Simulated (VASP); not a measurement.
A run of VASP 6.6.1:

Contents of INCAR:

```
SYSTEM = CaS
PREC = Accurate ; ENCUT = 520
EDIFF = 1E-6 ; ISMEAR = -1
SIGMA = 0.02 ; LREAL = .False.
LASPH = .True. ; NELM = 100
ALGO = Normal ; ISIF = 2
LWAVE = .False. ; LCHARG = .False.
GGA = PE ; NBANDS = 24
```

Contents of KPOINTS:

```
regular mesh
0
Gamma
  6 6 4
  0 0 0
```

Contents of POSCAR:

```
CaS
1.0
    4.8697898819      0.0000000000      0.0000000000
   -2.4348949409      4.2173617488      0.0000000000
    0.0000000000      0.0000000000      5.7242085048
Ca S
2 2
Direct
    0.3333333333      0.6666666667     -0.0625000000
    0.6666666667      0.3333333333      0.4375000000
    0.3333333333      0.6666666667      0.4375000000
    0.6666666667      0.3333333333      0.9375000000
```

Potentials or basis: VASP PAW PBE potentials, release 64 (Ca_sv, S).

Launch:

```bash
$ cat potpaw_PBE.64/Ca_sv/POTCAR potpaw_PBE.64/S/POTCAR > POTCAR
$ mpirun -np 1 vasp_std > vasp.out
```

Hardware: 1 thread of AMD EPYC 9R14 (Zen 4) (shared host).

Q: How long does it take, and how much memory?

A: Wall time 46 s on 1 thread of AMD EPYC 9R14 (Zen 4), with other jobs on the host, peak memory 0.22 GiB. Counts: scf iterations 15, k points 21.
